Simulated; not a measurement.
**Al started on a Mg site in rocksalt MgS, 64 atoms, charge +1**

All numbers come from an electronic-structure code (PAW, plane waves, no spin–orbit coupling) at the single k point (¼, ¼, ¼) without its symmetry partners. The atoms were relaxed with PBEsol in a fixed cell; other functionals are single points on those atoms unless said otherwise. The valence top and gap of the host come from its small cell on a dense mesh, with the band extrema sought between the mesh points, lined up by the mean potential, PBEsol gap 2.73 eV, HSE06 gap 3.83 eV. The charge correction uses an assumed dielectric constant of 10.

Cell: a = 10.364 Å, b = 10.364 Å, c = 10.364 Å, α = 90.00°, β = 90.00°, γ = 90.00°.

Nearest atoms after relaxation, from the placed atom (for vacancies from the middle of the vacant sites): S at 2.46 Å, S at 2.46 Å, S at 2.46 Å, S at 2.46 Å, S at 2.46 Å, S at 2.46 Å.

Chemical potentials μ are those of reference phases of the elements at zero temperature by the same functional (the usual solids, diamond for C, grey Sn, and the molecules H2, N2, O2, F2, Cl2, Br2 and S8).

| functional | E(defect) − E(host) − Σ nμ + q·E_VBM (eV) | monopole (eV) | alignment (eV) | formation energy at E_F = VBM (eV) | moment (μB) | wall time, shared host |
| --- | --- | --- | --- | --- | --- | --- |
| PBEsol | -0.38 | 0.20 | 0.00 | -0.18 | 0 (no spin) | 3.5 s on NVIDIA GB200 (relaxation) |
| HSE06 | -0.89 | 0.20 | 0.01 | -0.68 | 0 (no spin) | 14 s on NVIDIA GB200 |

(1) How does the monopole term follow by hand for this cubic cell?

HSE06 one-electron levels near the gap (the ten most localised at most), from the host's valence top, not corrected for the charge's images:

| level (eV) | spin | filling | atoms sharing it | element of the atom with most weight |
| --- | --- | --- | --- | --- |
| -0.15 | both | 2.00 | 39.9 | spread |
| -0.15 | both | 2.00 | 39.9 | spread |
| 3.77 | both | 0.00 | 15.7 | Al |

All elements are taken at their own reference at once; growth conditions shift these energies, within the limits that competing phases set.

One k point and a cell of this size can leave errors of several tenths of an eV in such numbers.

Answers

(1) q²·α·e²/(4πε₀)/(2εL) with the Madelung constant α = 2.837 and e²/4πε₀ = 14.40 eV·Å: 1 × 2.837 × 14.40 / (2 × 10 × 10.364) = 0.20 eV.
